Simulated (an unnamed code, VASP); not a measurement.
C in VASP and in the unnamed code

INCAR

```
PREC     = Accurate       # precision mode
ENCUT    = 600            # plane-wave cutoff, eV
EDIFF    = 1E-6           # SCF threshold, eV
ISMEAR   = 0              # smearing method
SIGMA    = 0.1            # smearing width, eV
LREAL    = False          # projectors in reciprocal space
LASPH    = True           # aspherical terms in the spheres
NELM     = 100            # most SCF steps
ALGO     = Normal         # electronic algorithm
ISIF     = 3              # what is computed and relaxed
LWAVE    = False          # write WAVECAR
LCHARG   = False          # write CHGCAR
GGA      = PE             # functional
IBRION   = 2              # ionic algorithm
NSW      = 90             # ionic steps
EDIFFG   = -0.04          # ionic threshold
```

KPOINTS

```
regular mesh
0
Gamma
  4 4 4
```

POSCAR

```
C
1.0
    0.0000000000      4.0143026400      4.0143026400
    4.0143026400      0.0000000000      4.0143026400
    4.0143026400      4.0143026400      0.0000000000
C
8
Direct
    0.8062530200      0.0645823300      0.0645823300
    0.1854176700      0.1854176700      0.1854176700
    0.1854176700      0.1854176700      0.4437469800
    0.1854176700      0.4437469800      0.1854176700
    0.0645823300      0.8062530200      0.0645823300
    0.0645823300      0.0645823300      0.0645823300
    0.0645823300      0.0645823300      0.8062530200
    0.4437469800      0.1854176700      0.1854176700
```

Input for the unnamed code:

```yaml
crystal:
  lattice:
    - [0.0, 4.01430264, 4.01430264]
    - [4.01430264, 0.0, 4.01430264]
    - [4.01430264, 4.01430264, 0.0]
  atoms:
    - { symbol: C, position: [0.80625302, 0.06458233, 0.06458233] }
    - { symbol: C, position: [0.18541767, 0.18541767, 0.18541767] }
    - { symbol: C, position: [0.18541767, 0.18541767, 0.44374698] }
    - { symbol: C, position: [0.18541767, 0.44374698, 0.18541767] }
    - { symbol: C, position: [0.06458233, 0.80625302, 0.06458233] }
    - { symbol: C, position: [0.06458233, 0.06458233, 0.06458233] }
    - { symbol: C, position: [0.06458233, 0.06458233, 0.80625302] }
    - { symbol: C, position: [0.44374698, 0.18541767, 0.18541767] }
basis:
  ecutwfc: 420
kpoints:
  mp_grid: { grid: [4, 4, 4] }
hamiltonian:
  xc: pbe
scf:
  occupations: { method: gaussian, width: 0.1 }
  lower_state_search: "off"
output:
  forces: true
  stress: true
  eigenvalues: true
relax:
  adjacent_minimum: "off"
  f_tol: 0.04
  max_steps: 70
  cell: { stress_tol: 0.4 }
```

Alike in both runs: task relaxation of cell and atoms; functional PBE; k mesh 4 × 4 × 4; occupations gaussian, width 0.1 eV; no spin polarisation.

|  | VASP | unnamed code |
| --- | --- | --- |
| version | VASP 6.6.1 | unnamed code |
| potentials or method | VASP PAW PBE potentials, release 64 (C) | scalar-relativistic, plane waves, PAW |
| plane-wave cutoff (eV) | 600 | 420 |
| valence electrons in the cell | 32 | 32 |

The unnamed code gave:

```
gap on the k mesh at the Fermi level, each at its own relaxed structure (eV) : 2.29
relaxed volume (Å³/atom)                                                     : 13.28
relaxed cell length with the largest relative difference (Å)                 : 5.317
energy change over the relaxation (meV/atom)                                 : -418
```

What did VASP give for the same quantities?

gap on the k mesh at the Fermi level, each at its own relaxed structure (eV): 2.25; relaxed volume (Å³/atom): 13.23; relaxed cell length with the largest relative difference (Å): 5.309; energy change over the relaxation (meV/atom): -429.

Caveats: the volume moved by over 15 % (VASP).

Time and hardware:

|  | VASP | unnamed code |
| --- | --- | --- |
| wall time | not given | 12 s |
| run on | 1 core | 1 thread |
| processor | Intel Xeon 6975P-C (Granite Rapids) | Arm Neoverse V1 |
| launch command | `mpirun -np 1 vasp_std > vasp.out` | `dft run input.yaml --threads 1 --pin off --max-ram 2048MiB --backend cpu --events-out ev --progress --plain --runs-dir out` |

Each run was timed once on a host shared with other jobs, which can slow it. The unnamed code's time covers its whole relaxation, of 6 steps. The unnamed code was a development build. These times show the scale of the cost.
